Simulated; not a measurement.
## Two states of EuSiHF

```xyz
8
Lattice="3.9958 -0.0180 0.0069 -0.0180 3.9577 0.0163 0.0152 0.0356 8.7601" Properties=species:S:1:pos:R:3 pbc="T T T"
Si    0.0906    1.9417    2.8920
Si    1.9186    3.8503    5.8946
Eu    2.0739    0.0448    1.0032
Eu    0.0652    2.2037    7.5202
H     0.0626    3.8323    4.3449
H     2.1441    2.2522    4.3805
F     1.9296    1.8549    0.2128
F     3.9907    0.0048    0.1482
```

Method: PBE; PAW, plane waves to 420 eV, 5×5×2 Γ-centred mesh, fermi-dirac occupations (width 0.0524 eV), atoms fixed.

State A: Eu3 up, Eu4 down (collinear spin). State B: Eu3 up, Eu4 up (collinear spin).

Task: Compare the two self-consistent states.

Result: State A is lower by 1.3 meV an atom at zero smearing. So small a gap isn't resolved on this mesh where a state is a metal.

| state | free energy (meV/atom) | largest moment in a small sphere (μB) | net moment (μB/cell) | gap on mesh (eV) | pressure (GPa) | largest force (eV/Å) |
| --- | --- | --- | --- | --- | --- | --- |
| A | 0.0 | 6.49 | 0.95 | metal | 6.9 | 6.44 |
| B | 1.5 | 6.47 | 13.18 | metal | 6.8 | 6.43 |

Origin: a cell with some sites substituted, so it need not be a known compound. Caveats: semilocal functionals often miss the gap of such magnets; the k mesh is coarse if the cell is a metal; atoms or cell far from equilibrium; f shells without a U or exact exchange are poorly placed.

Cost: of two timed runs behind this (inputs of 8 atoms), the shorter took 64 s of wall time and the longer 81 s, on one thread (processor not recorded). The program was a development build.
